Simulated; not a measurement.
Structure search for ScNb2O3

Method: DFT PBE, scalar-relativistic, plane waves, PAW. Settings: cutoff 420 eV, Γ-centred meshes spaced at most about 0.3 Å⁻¹, and about 0.25 Å⁻¹ or finer for metals (2π included), Gaussian smearing. No spin polarisation.

Formation energies are uncorrected and refer to the elements' standard structures at the same level (O₂ as a molecule).

Temperature and zero-point effects are left out. Only the structures computed here compete, so a lower one can exist. In P-4m2, Cmmm, R-3m, P6/mmm at 12.5 Å³/atom, P6/mmm at 17.0 Å³/atom an odd number of electrons in the primitive cell allows no gap without spin; a larger cell or a magnetic state could open one. A magnetic state wasn't ruled out in cells without spin, among them P6_3/mcm, Cc, P-4m2, Cmmm, R-3m and others.

Invented guesses were relaxed alike, and ends that match in structure were merged. ΔE counts from the first row. Coordination counts O atoms around Nb and Sc (those within 1.25 times the shortest such distance or 1.15 times the sum of covalent radii; the shortest distance is added where it is long for a bond; a slash parts the counts of unlike sites). The ends were matched against large subsets of the Crystallography Open Database and the Materials Project, so a missing match doesn't prove that a structure is unreported.

| # | reached from | type and space group | atoms | Å³/atom | coordination | ΔE (meV/atom) | gap on mesh (eV) | in databases |
| --- | --- | --- | --- | --- | --- | --- | --- | --- |
| 1 | a relaxed cell, shaken at random and relaxed again | P6_3/mcm (No. 193) | 12 | 11.9 | Sc 3, Nb 6 | 0 | 0.00 | no match |
| 2 | a relaxed cell, shaken at random and relaxed again | Cc (No. 9) | 12 | 13.3 | Sc 5, Nb 4/5 | 24 | 0.00 | no match |
| 3 | Ti2CuSb3 type (P-4m2) | P-4m2 (No. 115) | 6 | 13.4 | Sc 4, Nb 5 | 364 | 0.00 | no match |
| 4 | NaH2Pd3 type (Cmmm) | Cmmm (No. 65) | 6 | 14.3 | Sc 2, Nb 5 | 527 | 0.00 | no match |
| 5 | Ho2AlFe3 type (R-3m) | R-3m (No. 166) | 6 | 12.6 | Sc 6, Nb 3 | 578 | 0.00 | no match |
| 6 | YSi2Rh3 type (P6/mmm) | P6/mmm (No. 191) | 6 | 12.5 | Sc 12 from 3.0 Å, Nb 6 | 693 | 0.00 | no match |
| 7 | random cell | P6/mmm (No. 191) | 6 | 17.0 | Sc 2, Nb 2 | 720 | 0.00 | no match |

The lowest: Space group P6_3/mcm (No. 193), hexagonal, a = 4.988 Å, c = 6.605 Å. Sc is surrounded by 3 O at 2.04 Å, 3 O at 2.95 Å, 2 Sc at 3.30 Å and 12 Nb at 3.32 Å; around Nb lie 6 O at 2.24 Å, 3 Nb at 2.88 Å, 2 Nb at 3.30 Å and 6 Sc at 3.32 Å; O has 1 Sc at 2.04 Å and 4 Nb at 2.24 Å. Its energy over the elements is −2.07 eV/atom. A negative formation energy is needed for stability but isn't enough: competing phases decide. An observed structure of this formula, if there is one, may be missing.

```yaml
crystal:
  lattice:
    - [4.98759, 0.00000, 0.00000]
    - [-2.49380, 4.31938, 0.00000]
    - [0.00000, 0.00000, 6.60463]
  atoms:
    - { symbol: Sc, position: [0.00000, 0.00000, 0.25000] }
    - { symbol: Sc, position: [0.00000, 0.00000, 0.75000] }
    - { symbol: Nb, position: [0.33333, 0.66667, 0.50000] }
    - { symbol: Nb, position: [0.33333, 0.66667, 0.00000] }
    - { symbol: Nb, position: [0.66667, 0.33333, 0.00000] }
    - { symbol: Nb, position: [0.66667, 0.33333, 0.50000] }
    - { symbol: O, position: [0.00000, 0.40883, 0.25000] }
    - { symbol: O, position: [0.00000, 0.59117, 0.75000] }
    - { symbol: O, position: [0.40883, 0.00000, 0.25000] }
    - { symbol: O, position: [0.59117, 0.00000, 0.75000] }
    - { symbol: O, position: [0.59117, 0.59117, 0.25000] }
    - { symbol: O, position: [0.40883, 0.40883, 0.75000] }
```

The second: Space group Cc (No. 9), monoclinic, a = 6.212 Å, b = 5.079 Å, c = 10.152 Å, β = 94.0°. Sc has 5 O at 2.08–2.34 Å, 7 Nb at 2.98–3.42 Å, 2 O at 3.49–3.53 Å, 1 Nb at 3.61 Å and 1 O at 3.73 Å; Nb on its first site has 1 O at 2.02 Å, 3 O at 2.16–2.26 Å, 3 Nb at 2.79–2.94 Å, 1 Sc at 3.05 Å, 2 Sc at 3.25–3.29 Å, 1 O at 3.50 Å, 1 Sc at 3.61 Å, 1 O at 3.62 Å and 1 O at 3.82 Å; Nb on its second site is surrounded by 5 O at 2.08–2.21 Å, 3 Nb at 2.79–2.94 Å, 3 Sc at 2.98–3.17 Å and 1 Sc at 3.42 Å; around O on its first site lie 4 Nb at 2.08–2.26 Å and 1 Sc at 2.29 Å; 2 more sites not described. Counting O atoms around Nb and Sc, the first has Sc 3, Nb 6 and the second has Sc 5, Nb 4/5. Shaken at random and relaxed again, row 4 falls into row 1, 0.53 eV/atom lower, so it is a saddle point or a shallow minimum. Shaken at random and relaxed again, row 5 falls into row 2, 0.55 eV/atom lower, so it is a saddle point or a shallow minimum. Cells without such a test can be saddle points.

```cif
data_structure
_symmetry_space_group_name_H-M 'Cc'
_symmetry_Int_Tables_number 9
_cell_length_a 6.2125
_cell_length_b 5.0790
_cell_length_c 10.1518
_cell_angle_alpha 90.000
_cell_angle_beta 94.025
_cell_angle_gamma 90.000
_cell_volume 319.53
loop_
_atom_site_label
_atom_site_type_symbol
_atom_site_symmetry_multiplicity
_atom_site_Wyckoff_symbol
_atom_site_fract_x
_atom_site_fract_y
_atom_site_fract_z
_atom_site_occupancy
Sc1 Sc 4 a 0.29649 0.72605 0.00742 1
Nb1 Nb 4 a 0.65269 0.76827 0.78893 1
Nb2 Nb 4 a 0.73012 0.25080 0.67078 1
O1 O 4 a 0.42626 0.08121 0.70073 1
O2 O 4 a 0.61502 0.88365 0.97649 1
O3 O 4 a 0.52953 0.59132 0.60561 1
```

Some structure types and database cells were kept out of the candidates from the start, so a known form may be missing.
